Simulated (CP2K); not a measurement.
TiSe:

```xyz
2
Lattice="3.4034 0.0000 0.0000 0.0000 3.4034 0.0000 0.0000 0.0000 3.4034" Properties=species:S:1:pos:R:3 pbc="T T T"
Ti    0.0000    0.0000    0.0000
Se    1.7017    1.7017    1.7017
```

The cell comes from a database or a generator and needn't be the stable form of this composition.

Base run:

| Item | Value |
| --- | --- |
| Program | CP2K 2026.2 |
| Functional | PBEsol |
| Potentials or basis | POTENTIAL_UZH Ti GTH-PBE-q12, Se GTH-PBE-q6; TZVP-MOLOPT-PBE-GTH basis |
| Density cutoff | 9184 eV |
| k mesh | 8 × 8 × 8 |
| Occupations | fermi-dirac, width 0.05 eV |
| Spin | no spin polarisation |

Its results: band gap on the k mesh none (metal or under the smearing width); pressure -17.2 GPa.

Problem. The run is repeated on the same cell with these changes: functional from PBEsol to BEEF-vdW. What comes out?

Solution. Band gap on the k mesh none (metal or under the smearing width); pressure -12.4 GPa.

Caveats: the potentials were made for another functional, which shifts forces and pressure; the basis of atomic orbitals isn't converged, which shifts pressures, moduli and gaps.

Wall-clock times with 2 atoms in the input: PBEsol band structure, 36 s; BEEF-vdW single point, 37 s. They ran on one thread of Arm Neoverse V2. Launch command of the longer: `OMP_NUM_THREADS=1 cp2k.psmp -i tise_scf.inp -o tise_scf.out`. The times give a sense of scale, and aren't a controlled comparison. The hosts were shared, so the times are rough.
